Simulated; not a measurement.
**What DFT gives for Cs2PtBr6**

```
CELL_PARAMETERS angstrom
0.00000 5.32668 5.32668
5.32668 0.00000 5.32668
5.32668 5.32668 0.00000
ATOMIC_POSITIONS crystal
Pt 0.00000 0.00000 0.00000
Cs 0.25000 0.25000 0.25000
Cs 0.75000 0.75000 0.75000
Br 0.76000 0.24000 0.24000
Br 0.24000 0.76000 0.24000
Br 0.24000 0.76000 0.76000
Br 0.76000 0.24000 0.76000
Br 0.24000 0.24000 0.76000
Br 0.76000 0.76000 0.24000
```

Single point with PBE, spin-orbit coupling. Cutoff 420 eV, PAW datasets, 4×4×4 Γ-centred k mesh, methfessel-paxton filling (width 0.0105 eV).

The state carries no moments; the state need not be the lowest.

**Stress.** The pressure is 0.0 GPa (compression positive), so with the atoms held at these fractions the cell is close to zero pressure.
**Band edges.** Within 0.7 eV of the edges, the states project mainly on Br p (87 %) below the gap and on Br p (60 %) and Pt d (36 %) above it.
**Electronic structure.** The gap is 0.94 eV, indirect (the least direct gap found is 0.97 eV). A semilocal functional usually gives too small a gap.
**Forces.** The largest is on Br4 (and as large on other atoms): 0.51 eV/Å, components (-0.51, 0.00, 0.00). It makes 0° with the line to a nearest neighbour, Pt1 at 2.56 Å, pointing towards it.
**Charges.** Bader charges in e: Cs +0.83, Pt +0.59, Br -0.38. In the mean Cs gives up most and Br takes most.

Origin: a known structure type with other elements, at an estimated volume, so it need not be a known compound.

Timing: the run behind this (9 atoms in its input) took 7.8 min of wall time on 4 threads (processor not recorded). The program was a development build.
